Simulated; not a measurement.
# Na, fcc: geometry optimisation

Computed with DFT, RPBE, plane waves (420 eV) with PAW, scalar-relativistic. The PAW files were generated under PBE, with cores re-solved for the functional.

k-point mesh 10×10×10, Fermi-Dirac smearing 0.1 eV, no spin polarisation. Cell and atoms relax.

Starting structure:

```
Na
1.0
     0.00000    2.66158    2.66158
     2.66158    0.00000    2.66158
     2.66158    2.66158    0.00000
Na
1
Direct
  0.00000 0.00000 0.00000
```

**Question.** The pressure at the start is 0.4 GPa. By how much does the volume change?

**Answer.** From 37.71 to 39.51 Å³ per atom, 4.8 %. The final cell has a = 5.406 Å.

**Question.** How much energy does the relaxation gain?

**Answer.** 2.1 meV per atom.

Timing: the RPBE relaxation behind this needed 2.9 s (wall time) on 2 threads (processor not recorded). The program was a development build.
